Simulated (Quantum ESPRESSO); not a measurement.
## CuO under changes of volume

One of the cells (9.643 Å³/atom); the others are scaled copies at fixed shape and fractional positions:

```
Cu O
1.0
     2.83633    0.00000    0.00000
    -1.41816    2.45633    0.00000
     0.00000    0.00000    2.76811
Cu O
1 1
Direct
  0.00000 0.00000 0.00000
  0.66667 0.33333 0.50000
```

Measurements of this composition are mostly on another form, of space group No. 15.

* Program: Quantum ESPRESSO 7.5
* Functional: LDA
* Potentials or basis: GBRV 1.5 LDA
* Cutoff: 762 eV
* Density cutoff: 6095 eV
* k mesh: 11 × 11 × 10
* Occupations: fermi-dirac, width 0.05 eV
* Spin: no spin polarisation

```csv
volume (Å³/atom),energy over the lowest point (meV/atom),pressure (GPa)
9.064,0.00,-5.2
9.257,8.23,-9.3
9.450,20.95,-12.7
9.643,37.68,-15.8
9.836,57.86,-18.5
10.028,81.14,-20.9
10.221,?,?
```

What does the run at 10.221 Å³/atom give?

Energy over the lowest point 107.09 meV/atom; pressure -23.1 GPa.

Worked out: A Birch-Murnaghan fit of order 3 (a polynomial in V^(-2/3)) to the other rows has its minimum at 8.85 Å³/atom, just outside them, with B0 = V·E''(V) = 218 GPa and B' = 4.4 at fixed shape and positions, which overstates the stiffness. It gives 107.28 meV/atom at 10.221 Å³/atom, against the run's 107.09, and -dE/dV = -22.8 GPa, against -23.1.

Energies are extrapolated to zero smearing.

Caveats: an odd number of electrons without spin polarisation forces a metal; a magnetic or distorted state may lie lower; the run has no spin polarisation.

Cost: 7 timed runs behind this (LDA single point; inputs of 2 atoms) took 12 to 22 s of wall time each (median 13 s), on one thread of AMD EPYC 9R45 (Zen 5). Launch command: `OMP_NUM_THREADS=1 pw.x -in pw.in > pw.out`. The hosts were shared, so the times are rough.
